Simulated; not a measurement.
# ZnGeAs2: how the settings move a single-point run

How sensitive is a single-point run of ZnGeAs2 to its settings? A reference run comes first, then six runs with altered input. The cell is built on a prototype (ordering on zincblende) and needn't be the phase found in nature.

Method: reference: DFT, r2SCAN, plane waves, PAW.

1 further run of the same task is left out (it didn't finish).

## Step 1: The structure to begin with

Symmetry: R3m, No. 160, trigonal system. Conventional cell: a = 4.023 Å, b = 4.023 Å, c = 19.510 Å, α = 90.00°, β = 90.00°, γ = 120.00°. Zn (site symmetry 3m) has 4 As at 2.39 to 2.54 Å as nearest neighbours. Around Ge (site symmetry 3m) lie 4 As at 2.38 to 2.53 Å. As (site symmetry 3m) has 1 Ge at 2.38 Å and 3 Zn at 2.39 Å as nearest neighbours. As (site symmetry 3m) has 3 Ge at 2.53 Å and 1 Zn at 2.54 Å as nearest neighbours.

As a file:

```cif
data_structure
_symmetry_space_group_name_H-M 'P 1'
_symmetry_Int_Tables_number 1
_cell_length_a 6.9056
_cell_length_b 6.9056
_cell_length_c 6.9056
_cell_angle_alpha 33.868
_cell_angle_beta 33.868
_cell_angle_gamma 33.868
_cell_volume 91.14
loop_
_atom_site_label
_atom_site_type_symbol
_atom_site_fract_x
_atom_site_fract_y
_atom_site_fract_z
_atom_site_occupancy
Zn1 Zn 0.00830 0.00830 0.00830 1
Ge1 Ge 0.49287 0.49287 0.49287 1
As1 As 0.37074 0.37074 0.37074 1
As2 As 0.87809 0.87809 0.87809 1
```

## Step 2: The reference run

File input.yaml:

```yaml
crystal:
  lattice:
    - [2.0113925591, 1.1612780354, 6.5032812309]
    - [-2.0113925591, 1.1612780354, 6.5032812309]
    - [0.0, -2.3225560709, 6.5032812309]
  atoms:
    - { symbol: Zn, position: [1.0083023604, 0.0083023604, 0.0083023604] }
    - { symbol: Ge, position: [0.4928724512, 0.4928724512, 0.4928724512] }
    - { symbol: As, position: [0.3707354397, 0.3707354397, 0.3707354397] }
    - { symbol: As, position: [0.8780897488, 0.8780897488, 0.8780897488] }
kpoints:
  mp_grid: { grid: [6, 6, 6] }
hamiltonian:
  xc: r2scan
scf:
  occupations: { method: fermi_dirac, width: 0.02 }
  n_extra_bands: 5
output:
  forces: true
  stress: true
  eigenvalues: true
```

The run is started by

```
> dft run input.yaml --threads 4 --pin off --max-ram 3686MiB --backend cpu --events-out ev --progress --plain --runs-dir out
```

## Step 3: Changing settings: occupations.method cold, occupations.width 0.2

Edit input.yaml of step 2 so:

```diff
@@ -15,3 +15,3 @@
 scf:
-  occupations: { method: fermi_dirac, width: 0.02 }
+  occupations: { method: cold, width: 0.2 }
   n_extra_bands: 5
```

## Step 4: Changed: ecutwfc 350

Edit input.yaml of step 2 so:

```diff
@@ -21 +21,3 @@
   eigenvalues: true
+basis:
+  ecutwfc: 350
```

## Step 5: Changed: symmetry.detect false

Edit input.yaml of step 2 so:

```diff
@@ -10,2 +10,3 @@
     - { symbol: As, position: [0.8780897488, 0.8780897488, 0.8780897488] }
+  symmetry: { detect: false }
 kpoints:
```

## Step 6: Changing settings: preconditioner resta

Edit input.yaml of step 2 so:

```diff
@@ -17,2 +17,3 @@
   n_extra_bands: 5
+  mixing: { preconditioner: resta }
 output:
```

## Step 7: Variant: dr2_threshold 1.0e-12

Edit input.yaml of step 2 so:

```diff
@@ -17,2 +17,4 @@
   n_extra_bands: 5
+  convergence: { dr2_threshold: 1.0e-12 }
+  max_iter: 59
 output:
```

## Step 8: Changed: mixing.ndim 2

Edit input.yaml of step 2 so:

```diff
@@ -17,2 +17,4 @@
   n_extra_bands: 5
+  mixing: { ndim: 2 }
+  max_iter: 82
 output:
```

Before running it: what results should come out? Wanted: for each run, ending; energy change; pressure; gap; force.

The runs gave:

```csv
run,ending,energy change,pressure (GPa),gap (eV),force (eV/Å),cycles,time
reference,converged,0,0.0,0.00,0.00,8,13 s
"1: occupations.method cold, occupations.width 0.2",converged,+0.3 meV/atom (σ→0),0.0,0.00,0.02,7,12 s
2: ecutwfc 350,converged,+8.8 meV/atom,0.0,0.00,0.01,8,7 s
3: symmetry.detect false,converged,0.0 meV/atom,0.0,0.00,0.00,8,38 s
4: preconditioner resta,converged,0.0 meV/atom,0.0,0.00,0.00,8,13 s
5: dr2_threshold 1.0e-12,converged,0.0 meV/atom,0.0,0.00,0.00,12,16 s
6: mixing.ndim 2,converged,0.0 meV/atom,0.0,0.00,0.00,10,14 s
```

Residual by cycle in the longest SCF loop of each run; runs are numbered as in the table. The quantity is the density residual dr2, in eV.

```csv
cycle,reference,run 1,run 2,run 3,run 4,run 5,run 6
1,0.0939,0.0975,0.0915,0.0939,0.0939,0.0939,0.0939
2,0.211,0.104,0.214,0.211,0.0695,0.211,0.211
3,0.0081,0.00845,0.00611,0.0081,0.00265,0.0081,0.0081
4,3.4e-4,2.3e-4,2.8e-4,3.4e-4,3.5e-4,3.4e-4,3.7e-4
5,1.3e-5,7.9e-6,1.6e-5,1.3e-5,4.6e-5,1.3e-5,7.3e-5
6,1.7e-6,4.0e-6,1.8e-6,1.8e-6,8.8e-7,1.7e-6,2.2e-5
7,2.5e-7,4.5e-8,3.0e-7,2.5e-7,3.0e-7,2.5e-7,1.5e-6
8,4.2e-8,-,4.3e-8,4.3e-8,2.8e-8,4.2e-8,4.8e-7
9,-,-,-,-,-,1.7e-9,1.9e-7
10,-,-,-,-,-,1.3e-10,4.7e-8
11,-,-,-,-,-,4.9e-12,-
12,-,-,-,-,-,3.8e-13,-
```

Semilocal functionals close small gaps, so the missing gap need not be the real solid's. Run 2 ran under the cutoff that the potentials recommend, as the log warns, so basis error is mixed into its values. Of the variants the dearest is «symmetry.detect false» (38 s), the cheapest «ecutwfc 350» (7 s), on a shared host.

Cost: 7 timed runs behind this (inputs of 4 atoms) took 7 to 38 s of wall time each (median 13 s), on 4 threads of Arm Neoverse N1. For example: r2SCAN single point, 13 s. The machines were shared, so the times are rough. The program was a development build.
